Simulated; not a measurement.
BN, 4H polytype: a relaxation of cell and atoms in a PAW code (PBEsol). It starts from a supercell of the PBEsol minimum, slightly strained and with each coordinate displaced at random by about 0.03 Å.

```yaml
crystal:
  lattice:
    - [2.5612781262, 0.0365231918, 0.015378751]
    - [-1.2490090512, 2.206368319, -0.0032937919]
    - [0.0505512276, 0.0166838605, 8.2934868605]
  atoms:
    - { symbol: B, position: [-0.0072822223, -0.0177339643, 0.0014811636] }
    - { symbol: B, position: [0.3255745717, 0.6523732237, 0.2504134724] }
    - { symbol: B, position: [-0.0047627484, 0.0067519285, 0.5017487922] }
    - { symbol: B, position: [0.6351246699, 0.3189262572, 0.7455210731] }
    - { symbol: "N", position: [-0.0058607423, 0.0084520036, 0.1894028379] }
    - { symbol: "N", position: [0.3336357974, 0.6640271279, 0.4362466111] }
    - { symbol: "N", position: [0.0101259565, 0.0238847264, 0.6805647357] }
    - { symbol: "N", position: [0.6693475782, 0.3428640052, 0.9423601772] }
kpoints:
  mp_grid: { grid: [9, 9, 2] }
hamiltonian:
  xc: pbesol
scf:
  occupations: { method: fermi_dirac, width: 0.05 }
relax:
  f_tol: 0.01
  cell: {}
  max_steps: 120
```

The trajectory has 7 recorded frames, each with positions in Å and forces in eV/Å. The last, and any step after a large change of cell, is solved on a basis re-selected at its cell; pressure is positive in compression.

Step 1: energy 0.0 meV/atom from step 1, largest force component 2.018 eV/Å, pressure -0.48 GPa
```xyz
8
Lattice="2.5613 0.0365 0.0154 -1.2490 2.2064 -0.0033 0.0506 0.0167 8.2935" Properties=species:S:1:pos:R:3:forces:R:3 pbc="T T T"
B     0.0036   -0.0394    0.0122   -0.3021    1.6146    0.5778
B     0.0317    1.4554    2.0797   -0.3580    1.2009    0.0794
B     0.0047    0.0231    4.1612    0.4539   -0.2766   -1.9317
B     1.2661    0.7393    6.1917    1.4717    1.6732    0.9089
N    -0.0160    0.0216    1.5707    0.5366   -1.3355   -0.5945
N     0.0472    1.4846    3.6209   -0.3140    0.3228    0.8098
N     0.0305    0.0644    5.6443   -1.2944   -1.6459    2.0178
N     1.3338    0.7967    7.8246   -0.1937   -1.5534   -1.8675
```

Step 2: energy -37.3 meV/atom from step 1, largest force component 1.142 eV/Å, pressure -1.18 GPa
```xyz
8
Lattice="2.5509 -0.0127 -0.0043 -1.2864 2.2120 -0.0119 -0.0132 -0.0524 8.3834" Properties=species:S:1:pos:R:3:forces:R:3 pbc="T T T"
B    -0.0221   -0.0219    0.0082    0.1541    0.8702    0.0517
B    -0.0288    1.4380    2.0980   -0.0164    0.6320   -0.4026
B    -0.0121   -0.0142    4.2084   -0.0773   -0.2139   -1.1417
B     1.2430    0.6711    6.2587    0.5066    1.1271    0.4660
N    -0.0235   -0.0039    1.5704    0.0582   -0.6675    0.0736
N    -0.0239    1.4435    3.6546    0.0202    0.2538    0.5401
N    -0.0103   -0.0012    5.7283   -0.5122   -1.1256    0.9895
N     1.2454    0.6904    7.8601   -0.1333   -0.8759   -0.5766
```

Step 3: energy -51.4 meV/atom from step 1, largest force component 0.021 eV/Å, pressure -0.23 GPa
```xyz
8
Lattice="2.5462 0.0006 0.0002 -1.2726 2.2048 -0.0003 0.0007 -0.0007 8.3641" Properties=species:S:1:pos:R:3:forces:R:3 pbc="T T T"
B    -0.0142   -0.0004    0.0012    0.0034    0.0091   -0.0136
B    -0.0135    1.4696    2.0862    0.0041    0.0056   -0.0070
B    -0.0134   -0.0005    4.1830   -0.0018    0.0037    0.0011
B     1.2598    0.7349    6.2685    0.0026   -0.0052   -0.0100
N    -0.0137   -0.0003    1.5616   -0.0048   -0.0049    0.0006
N    -0.0132    1.4698    3.6599    0.0021   -0.0059    0.0126
N    -0.0134   -0.0006    5.7437   -0.0030    0.0048   -0.0045
N     1.2599    0.7346    7.8422   -0.0026   -0.0073    0.0209
```

Step 4: energy -51.4 meV/atom from step 1, largest force component 0.002 eV/Å, pressure -0.03 GPa
```xyz
8
Lattice="2.5454 0.0005 0.0003 -1.2722 2.2042 -0.0001 0.0009 0.0001 8.3650" Properties=species:S:1:pos:R:3:forces:R:3 pbc="T T T"
B    -0.0141   -0.0001    0.0010    0.0001    0.0002    0.0015
B    -0.0134    1.4696    2.0865    0.0000    0.0001   -0.0007
B    -0.0134   -0.0001    4.1835    0.0001    0.0001    0.0008
B     1.2595    0.7351    6.2691    0.0000   -0.0004   -0.0005
N    -0.0138   -0.0001    1.5617   -0.0001   -0.0003    0.0010
N    -0.0131    1.4696    3.6608   -0.0001    0.0000   -0.0014
N    -0.0134    0.0000    5.7442   -0.0001    0.0001    0.0012
N     1.2596    0.7351    7.8435    0.0000    0.0002   -0.0018
```

Step 5: energy -51.3 meV/atom from step 1, largest force component 0.003 eV/Å, pressure -0.07 GPa
```xyz
8
Lattice="2.5454 0.0005 0.0003 -1.2722 2.2042 -0.0001 0.0009 0.0001 8.3650" Properties=species:S:1:pos:R:3:forces:R:3 pbc="T T T"
B    -0.0141   -0.0001    0.0010    0.0010   -0.0001    0.0002
B    -0.0134    1.4696    2.0865    0.0009   -0.0002   -0.0019
B    -0.0134   -0.0001    4.1835   -0.0015    0.0004   -0.0005
B     1.2595    0.7351    6.2691   -0.0016   -0.0001   -0.0016
N    -0.0138   -0.0001    1.5617   -0.0009    0.0000    0.0024
N    -0.0131    1.4696    3.6608    0.0013   -0.0003   -0.0004
N    -0.0134    0.0000    5.7442    0.0015   -0.0002    0.0025
N     1.2596    0.7351    7.8435   -0.0007    0.0004   -0.0007
```

Step 6: energy -51.3 meV/atom from step 1, largest force component 0.000 eV/Å, pressure 0.00 GPa
```xyz
8
Lattice="2.5451 0.0000 0.0000 -1.2725 2.2041 0.0000 0.0000 0.0000 8.3659" Properties=species:S:1:pos:R:3:forces:R:3 pbc="T T T"
B    -0.0140   -0.0001    0.0010    0.0000    0.0000    0.0001
B    -0.0139    1.4693    2.0866    0.0000    0.0000    0.0000
B    -0.0139   -0.0001    4.1839    0.0000    0.0000    0.0001
B     1.2586    0.7346    6.2696    0.0000    0.0001    0.0000
N    -0.0139   -0.0001    1.5619    0.0000    0.0000    0.0001
N    -0.0139    1.4693    3.6612    0.0000    0.0000   -0.0002
N    -0.0139   -0.0001    5.7449    0.0001    0.0000    0.0000
N     1.2586    0.7346    7.8441    0.0000    0.0000   -0.0001
```

Step 7: energy -51.3 meV/atom from step 1, largest force component 0.000 eV/Å, pressure 0.00 GPa
```xyz
8
Lattice="2.5451 0.0000 0.0000 -1.2725 2.2041 0.0000 0.0000 0.0000 8.3659" Properties=species:S:1:pos:R:3:forces:R:3 pbc="T T T"
B    -0.0140   -0.0001    0.0010    0.0000    0.0000    0.0001
B    -0.0139    1.4693    2.0866    0.0000    0.0000    0.0000
B    -0.0139   -0.0001    4.1839   -0.0001    0.0000    0.0001
B     1.2586    0.7346    6.2696   -0.0001    0.0001    0.0000
N    -0.0139   -0.0001    1.5619    0.0000    0.0000    0.0001
N    -0.0139    1.4693    3.6612    0.0000    0.0000   -0.0002
N    -0.0139   -0.0001    5.7449    0.0001    0.0000    0.0000
N     1.2586    0.7346    7.8441    0.0000    0.0000   -0.0001
```

The walk took 5 steps and changed the volume by -0.7 %. The last SCF, on a fresh basis, lies 51.3 meV an atom below the first. At the end: space group P6_3mc (No. 186), hexagonal; a = 2.545 Å, c = 8.366 Å in the conventional setting, 5.87 Å³ an atom. Around B lie 4 N at 1.56 Å; around B lie 4 N at 1.56–1.57 Å; around N lie 4 B at 1.56 Å; around N lie 4 B at 1.56–1.57 Å.

Run as `dft run input.yaml --threads 4 --pin off --max-ram 4608MiB --backend cpu --events-out ev --progress --plain --runs-dir out`.

Question: What wall time did it need on 4 threads of Intel(R) Xeon(R) Processor @ 2.50GHz (Skylake/Cascade Lake), on a shared host, and what peak of host memory did it reach?

Answer: About 50 s, with a peak of 0.46 GiB.

Note: simulated data, non-magnetic, for a generated structure that need not be the stable one.
